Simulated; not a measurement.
The calculation used DFT PBE, scalar-relativistic, plane waves, PAW. All cells share a 420 eV cutoff and Γ-centred k meshes spaced at most about 0.3 Å⁻¹ (about 0.25 or finer for metals, 2π included). No spin polarisation.

Each guess is relaxed in cell and atoms at zero pressure, on a coarse mesh first where it starts far from rest and then on a converged one. The steps can't lower the symmetry of the start, but it can rise. Energies are static (0 K, no zero-point motion).

Two unrelaxed guesses for Sn₂GeP₂:

A.

```xyz
5
Lattice="-2.8893 2.8893 3.9685 2.8893 -2.8893 3.9685 2.8893 2.8893 -3.9685" Properties=species:S:1:pos:R:3 pbc="T T T"
Sn    0.0000    0.0000    6.6922
Sn    0.0000    0.0000    1.2449
Ge    0.0000    2.8893    1.9843
P     2.8893    0.0000    0.9350
P     2.8893    0.0000    3.0336
```

B.

```xyz
5
Lattice="-2.2996 2.2996 5.3148 2.2996 -2.2996 5.3148 2.2996 2.2996 -5.3148" Properties=species:S:1:pos:R:3 pbc="T T T"
Sn    2.2996    0.0000    2.6574
Sn    0.0000    2.2996    2.6574
Ge    0.0000    0.0000    0.0000
P     0.0000    0.0000    6.7450
P     0.0000    0.0000    3.8846
```

Question: Which guess leads to the lower structure, and by how much?

Answer: B ends lower, by 75 meV/atom. A: I-4m2 at 26.5 Å³/atom → I4/mmm at 23.0 Å³/atom; B: I4/mmm at 22.5 Å³/atom → I4/mmm at 22.2 Å³/atom. Counting Ge or P atoms around Sn (for each partner element, those within 1.25 times its shortest distance or 1.15 times the sum of covalent radii, where it is the nearest in units of that sum or under 1.3; a plus sign parts groups by distance over the sum of covalent radii), the end of A has Sn 2+4 and the end of B has Sn 8. The end of A and the end of B both hold P–P pairs. End of A. Conventional cell: a = 5.539 Å, c = 7.496 Å. Sn has 2 Ge at 2.77 Å and 4 P at 2.99 Å; Ge is surrounded by 2 P at 2.62 Å and 4 Sn at 2.77 Å; around P lie 1 P at 2.26 Å, 1 Ge at 2.62 Å and 4 Sn at 2.99 Å. End of B. Conventional cell: a = 5.364 Å, c = 7.707 Å. Sn is surrounded by 4 P at 2.80 Å and 4 Ge at 3.30 Å; Ge is surrounded by 2 P at 2.73 Å; P is surrounded by 1 P at 2.26 Å, 1 Ge at 2.73 Å and 4 Sn at 2.80 Å.

Ends held by symmetry can be saddle points. Neither end is the lowest form computed: that has space group P-3m1 (No. 164) and lies 198 meV/atom below the better end. Even the lowest of the cells shown lies +0.24 eV/atom against the elements. Some structure types and database cells were kept out of the candidates from the start, so a known form may be missing.
